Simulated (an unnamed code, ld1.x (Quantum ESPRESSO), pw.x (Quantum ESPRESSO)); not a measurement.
## Equation-of-state test of one ultrasoft potential (Sm)

- Element: samarium (Sm)
- Generator: ld1.x (Quantum ESPRESSO) 7.5
- Type: ultrasoft
- Functional: PBE
- Relativity: scalar-relativistic
- Frozen core: [Kr] 4d10
- Valence charge: 16
- Reference configuration: 4f5 5s2 5p6 5d1 6s2 6p0
- Partial waves: 5s (bound): rcut 2.25, rcutus 2.50 bohr; 6s (bound): rcut 2.25, rcutus 2.50 bohr; 5p (bound): rcut 2.30, rcutus 2.95 bohr; 6p (bound, empty): rcut 2.30, rcutus 2.95 bohr; 5d (bound): rcut 2.70, rcutus 3.55 bohr; 5d channel at 1.35 Ry: rcut 2.70, rcutus 3.55 bohr; 4f (bound): rcut 1.15, rcutus 1.50 bohr; 4f channel at -0.25 Ry: rcut 1.15, rcutus 1.50 bohr
- Local potential: all-electron potential smoothed inside 3.15 bohr (lloc = -1)
- Core correction: none
- Augmentation charge: PSQ, radius 0.85 bohr

Atomic tests: cutoffs needed: 70 Ry and 100 Ry (the cutoffs (Ry, on a coarse ladder) from which the occupation-weighted sum of valence levels, in a spherical-Bessel basis at the reference potential, stays within 10 and 1 mRy of its value at 400 Ry); ghost test: no extra level below or beside the all-electron valence levels (s, p, d, f tested) (spherical-Bessel basis up to 400 Ry, 20 bohr box); configuration tests: test run stopped at test 1 of 7 (negative rho).

Crystal test: fcc Sm in pw.x 7.5, no spin, 12³ k-points, Fermi–Dirac smearing 0.01 Ry, cutoffs 120/900 Ry. The reference is all-electron LAPW (unnamed code) with the same functional, mesh and smearing; V0 and B0 come from Birch–Murnaghan fits to the pressures at five volumes. Errors are pseudo minus all-electron; Δ is the rms difference of the E(V) curves that follow from these fits, minima aligned, over ±6 % about the mean V0. Mesh and smearing are coarse, so the numbers serve the comparison and aren't converged zero-temperature values; the lattice is a test structure that the element need not adopt. Spin polarisation and strong correlation are left out, which matters for this element.

All-electron: a0 = 4.780 Å (V0 = 27.31 Å³/atom), B0 = 14.9 GPa.

Q: How far does the potential miss the all-electron equation of state?

A: mean pressure error (GPa): +1.33. The pressure does not cross zero within the volumes sampled, so no fit is given. The largest radius (3.55 bohr) exceeds half the bond length (3.20 bohr), so the spheres overlap, which is one possible source of error among others. This is a poor potential for the solid. Atomic configuration tests: test run stopped at test 1 of 7 (negative rho).

| V (Å³/atom) | P all-electron (GPa) | P pseudo (GPa) |
| --- | --- | --- |
| 26.096 | 0.72 | 2.57 |
| 26.782 | 0.30 | 1.84 |
| 27.469 | -0.09 | 1.20 |
| 28.156 | -0.44 | 0.63 |
| 28.842 | -0.76 | 0.15 |

Q: At the middle volume, how do free energy and pressure move when the wave cutoff is lowered (ecutrho held at 900 Ry)?

A:

```json
{"cutoff (Ry)": "54", "shift of F (meV/atom)": "+479.3", "shift of P (GPa)": "-23.83"}
{"cutoff (Ry)": "72", "shift of F (meV/atom)": "+84.8", "shift of P (GPa)": "-0.31"}
{"cutoff (Ry)": "96", "shift of F (meV/atom)": "+6.5", "shift of P (GPa)": "-0.42"}
```

The run at the middle volume (72 k-points, 19 iterations) took about 3.9 min on one core of a shared host (Neoverse-V1, 32 threads, 247 GiB, load 8).
